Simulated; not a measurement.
Input and command of a plane-wave DFT calculation:

```yaml
crystal:
  lattice:
    - [4.8014129204, 0.0, 0.0]
    - [0.0, 4.8014129204, 0.0]
    - [0.0, 0.0, 4.8014129204]
  atoms:
    - { symbol: Bi, position: [0.0, 0.0, 0.0] }
    - { symbol: Bi, position: [0.5, 0.5, 0.5] }
    - { symbol: O, position: [0.0, 0.5, 0.25] }
    - { symbol: O, position: [0.0, 0.5, 0.75] }
    - { symbol: O, position: [0.25, 0.0, 0.5] }
    - { symbol: O, position: [0.75, 0.0, 0.5] }
    - { symbol: O, position: [0.5, 0.75, 0.0] }
    - { symbol: O, position: [0.5, 0.25, 0.0] }
basis:
  ecutwfc: 420
kpoints:
  mp_grid: { grid: [4, 4, 4] }
hamiltonian:
  xc: pbe
scf:
  occupations: { method: gaussian, width: 0.1 }
  lower_state_search: "off"
output:
  forces: true
  stress: true
  eigenvalues: true
relax:
  adjacent_minimum: "off"
  f_tol: 0.04
  max_steps: 70
  cell: { stress_tol: 0.4 }
```

```bash
dft run input.yaml --threads 1 --pin off --max-ram 2560MiB --backend cpu --events-out ev --progress --plain --runs-dir out
```

Processor: Arm Neoverse N1, 1 thread, on a host shared with other jobs.

Q: Estimate time, memory and problem size.

A: About 43 s on 1 thread of Arm Neoverse N1 (shared host), peak memory 0.37 GiB. It solves 41 bands at 10 k points (the mesh reduced by the symmetry that the task leaves, which can be less than the crystal's) with about 1743 plane waves (on the last cell), in 50 SCF iterations over 8 ionic steps.
